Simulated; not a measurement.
**Structures of Hg3Ru: which is lowest?**

Plane-wave DFT with scalar-relativistic PAW potentials, cutoff 420 eV, Γ-centred meshes chosen by cell and gap, Gaussian smearing with energies taken to zero width. Every cell was relaxed (cell and atoms) in a run of its own, within the symmetry of its start. Functional: PBE.

Relaxed structures (starts from databases or built by putting these elements on another compound's sites):
A. Pm-3m, 4 atoms in the computed cell, a = 4.251 Å; sites (symmetry × multiplicity) Hg 4/mm.m × 3, Ru m-3m × 1; start: built
B. Fm-3m, 4 atoms in the computed cell, a = 6.775 Å; sites (symmetry × multiplicity) Hg -43m × 8 + m-3m × 4, Ru m-3m × 4; start: built

**Question.** Rank them by energy. Could pressure change the order?

**Answer.**
| structure | group | E − E(lowest) (meV/atom) | V (Å³/atom) | gap on mesh (eV) |
| --- | --- | --- | --- | --- |
| A | Pm-3m | 0.0 | 19.21 | 0.00 |
| B | Fm-3m | 186 | 19.44 | 0.00 |

A is lowest, 186 meV/atom under B. The lowest is also the densest of these, so pressure wouldn't bring one of the others in at first order. Other structures may lie lower than all of these, and vibrations aren't counted.

Spin-orbit coupling is left out, which matters for the bands of heavy elements.

Of two timed runs behind this (PBE cell relaxation; inputs of 4 atoms), the shorter took 36 s of wall time and the longer 46 s, on one thread of Intel Xeon Platinum 8488C (Sapphire Rapids). Launch command: `dft run input.yaml --threads 1 --pin off --max-ram 2560MiB --backend cpu --events-out ev --progress --plain --runs-dir out`. The hosts were shared with other jobs. The program was a development build.
